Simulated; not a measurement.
The calculation used an electronic-structure code, DFT PBE, scalar-relativistic, plane waves, PAW. All cells share a 420 eV cutoff and Γ-centred k meshes spaced at most about 0.3 Å⁻¹ (about 0.25 or finer for metals, 2π included). No spin polarisation.

Each guess is relaxed in cell and atoms at zero pressure, on a coarse mesh first where it starts far from rest and then on a converged one. The steps can't lower the symmetry of the start, but it can rise. Energies are static (0 K, no zero-point motion).

Two unrelaxed guesses for YAlSe3:

A.

Space group Pm-3m (No. 221). a = 4.769 Å, b = 4.769 Å, c = 4.769 Å, α = 90.00°, β = 90.00°, γ = 90.00°
```csv
atom,site,symmetry,x,y,z
Y,1b,m-3m,0.5000,0.5000,0.5000
Al,1a,m-3m,0.0000,0.0000,0.0000
Se,3c,4/mm.m,0.5000,0.0000,0.5000
```

B.

Space group Pm-3m (No. 221). a = 5.128 Å, b = 5.128 Å, c = 5.128 Å, α = 90.00°, β = 90.00°, γ = 90.00°
```tsv
atom	site	symmetry	x	y	z
Y	1a	m-3m	0.0000	0.0000	0.0000
Al	1b	m-3m	0.5000	0.5000	0.5000
Se	3c	4/mm.m	0.0000	0.5000	0.5000
```

Problem. Which guess leads to the lower structure, and by how much?

Solution. B ends lower, by 0.46 eV/atom. A: Pm-3m at 21.7 Å³/atom → Pm-3m (cubic perovskite type) at 33.1 Å³/atom; B: Pm-3m at 27.0 Å³/atom → Pm-3m (cubic perovskite type) at 23.4 Å³/atom. Counting Se atoms around Al and Y (those within 1.25 times the shortest such distance or 1.15 times the sum of covalent radii; the shortest distance is added where it is long for a bond), the end of A has Y 6, Al 12 from 3.9 Å and the end of B has Y 12, Al 6. End of A. Conventional cell: a = 5.493 Å. Y is surrounded by 6 Se at 2.75 Å; around Al lie 12 Se at 3.88 Å (long contacts); Se is surrounded by 2 Y at 2.75 Å, 4 Al at 3.88 Å and 8 Se at 3.88 Å. End of B. Conventional cell: a = 4.893 Å. Y is surrounded by 12 Se at 3.46 Å; Al is surrounded by 6 Se at 2.45 Å; Se has 2 Al at 2.45 Å, 4 Y at 3.46 Å and 8 Se at 3.46 Å.

Ends held by symmetry can be saddle points.
